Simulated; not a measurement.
The calculation used DFT PBE, scalar-relativistic, plane waves, PAW. All cells share a 420 eV cutoff and Γ-centred k meshes spaced at most about 0.3 Å⁻¹ (about 0.25 or finer for metals, 2π included). No spin polarisation.

These are static total energies at zero pressure.

Compare these two cells of Ga2B, each relaxed at this level.

1.

```xyz
3
Lattice="-2.1060 2.1060 2.7843 2.1060 -2.1060 2.7843 2.1060 2.1060 -2.7843" Properties=species:S:1:pos:R:3 pbc="T T T"
Ga    0.0000    2.1060    0.0000
Ga    2.1060    0.0000    0.0000
B     0.0000    0.0000    2.7843
```

2.

```xyz
3
Lattice="3.4229 0.0000 0.0000 -1.7114 2.9643 0.0000 0.0000 0.0000 4.3155" Properties=species:S:1:pos:R:3 pbc="T T T"
Ga    0.0000    1.9762    1.0501
Ga    1.7114    0.9881    3.2654
B     0.0000    0.0000    0.0000
```

Task: Which would you expect to be lower, and how large is the difference?

Result: Cell 2 is lower, by 265 meV/atom. Cell 1 has space group I4/mmm (No. 139), 16.5 Å³/atom and no gap on its mesh; cell 2 has the anti-cadmium iodide type, space group P-3m1 (No. 164), 14.6 Å³/atom and no gap. Counting B atoms around Ga (those within 1.25 times the shortest such distance or 1.15 times the sum of covalent radii), cell 1 has Ga 2 and cell 2 has Ga 3. The denser one is the lower, and pressure would at first widen the difference. Even the lower one lies +0.45 eV/atom against the reference forms of the elements (uncorrected), so neither is stable at this level. Both come from invented guesses.

Cells relaxed within their symmetry can be saddle points.
